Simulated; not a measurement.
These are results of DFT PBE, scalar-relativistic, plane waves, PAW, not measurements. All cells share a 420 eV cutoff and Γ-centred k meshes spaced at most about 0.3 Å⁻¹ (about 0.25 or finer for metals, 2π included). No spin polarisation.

All energies are static (0 K, no zero-point motion).

Task: Which of these relaxed structures of LiSb2 is the lowest in energy?
A.

```xyz
3
Lattice="-2.0478 2.0478 4.8482 2.0478 -2.0478 4.8482 2.0478 2.0478 -4.8482" Properties=species:S:1:pos:R:3 pbc="T T T"
Li    0.0000    0.0000    4.8482
Sb    0.0000    0.0000    1.9138
Sb    0.0000    0.0000    7.7827
```

B.

```xyz
3
Lattice="5.4602 0.0000 0.0000 -2.7301 4.7287 0.0000 0.0000 0.0000 3.0880" Properties=species:S:1:pos:R:3 pbc="T T T"
Li    0.0000    0.0000    1.5440
Sb    0.0000    3.1524    1.5440
Sb    2.7301    1.5762    1.5440
```

C.

```xyz
3
Lattice="5.3405 0.0000 0.0000 -2.6703 4.6250 0.0000 0.0000 0.0000 3.1631" Properties=species:S:1:pos:R:3 pbc="T T T"
Li    0.0000    0.0000    0.0000
Sb    0.0000    3.0834    1.5816
Sb    2.6703    1.5417    1.5816
```

Result: A. The next of these, C, lies 16 meV/atom higher. Forms: A MoSi2 (C11b) type, I4/mmm; C P6/mmm; B P6/mmm. Counting Sb atoms around Li (those within 1.25 times the shortest such distance or 1.15 times the sum of covalent radii; a plus sign parts nearer from farther groups; the shortest distance is added where it is long for a bond): A has Li 2+8; C has Li 12 from 3.5 Å; B has Li 6 from 3.2 Å. All come from invented guesses. The lowest form computed isn't among them: it has space group I4/mcm (No. 140), 23.2 Å³/atom and lies 5 meV/atom below the best shown.

For metals, differences of a few meV/atom aren't resolved. These runs have no spin–orbit coupling, which can matter for Sb. Cells relaxed within their symmetry can be saddle points. Some structure types and database cells were kept out of the candidates from the start, so a known form may be missing.
